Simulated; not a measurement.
Theory: DFT PBE, scalar-relativistic, plane waves, PAW. Settings: cutoff 420 eV, Γ-centred meshes spaced at most about 0.3 Å⁻¹, and about 0.25 Å⁻¹ or finer for metals (2π included), Gaussian smearing. No spin polarisation.

Temperature and zero-point effects are left out.

Two relaxed structures of AlMoW₃:

A. Space group P4mm (No. 99), tetragonal, a = 3.269 Å, c = 8.174 Å. Around Al lie 9 W at 2.76–2.81 Å, 1 Mo at 2.79 Å and 4 Al at 3.27 Å; around Mo lie 5 W at 2.58–2.65 Å, 1 Al at 2.79 Å and 4 Mo at 3.27 Å; W on its first site has 1 Mo at 2.58 Å, 4 W at 2.65 Å, 1 Al at 2.81 Å and 4 W at 3.27 Å; W on its second site has 4 W at 2.65 Å, 4 Al at 2.76 Å, 1 W at 3.01 Å and 4 W at 3.27 Å; around W on its third site lie 4 Mo at 2.65 Å, 4 Al at 2.76 Å, 1 W at 3.01 Å and 4 W at 3.27 Å.

B. Space group R3m (No. 160), trigonal, a = 4.481 Å, c = 13.636 Å. Al has 3 Mo at 2.75 Å, 5 W at 2.76–2.83 Å and 6 W at 3.10–3.11 Å; around Mo lie 5 W at 2.65–2.70 Å, 3 Al at 2.75 Å and 6 W at 3.20–3.21 Å; around W on its first site lie 1 Mo at 2.66 Å, 6 W at 2.70–2.81 Å, 1 Al at 2.82 Å, 3 Al at 3.11 Å and 3 Mo at 3.20 Å; W on its second site has 1 Mo at 2.65 Å, 4 W at 2.68–2.70 Å, 3 Al at 2.76 Å, 3 W at 3.19 Å and 3 Mo at 3.21 Å; around W on its third site lie 4 W at 2.68–2.81 Å, 3 Mo at 2.70 Å, 1 Al at 2.83 Å, 3 Al at 3.10 Å and 3 W at 3.19 Å.

Question: Which is lower in energy, and by how much?

Answer: B is lower, by 0.61 eV/atom. A has space group P4mm (No. 99), 17.5 Å³/atom and no gap on its mesh; B has space group R3m (No. 160), 15.8 Å³/atom and no gap. Counting all near atoms (those within 1.25 times the shortest distance at each site; a plus sign parts nearer from farther groups; a slash parts the counts of unlike sites), A has Al 10+4, Mo 6, W 6/13 and B has Al 14, Mo 8+6, W 14/8+6. The denser one is the lower, and pressure would at first widen the difference. Both come from invented guesses.

These runs have no spin–orbit coupling, which can matter for W. Cells relaxed within their symmetry can be saddle points.
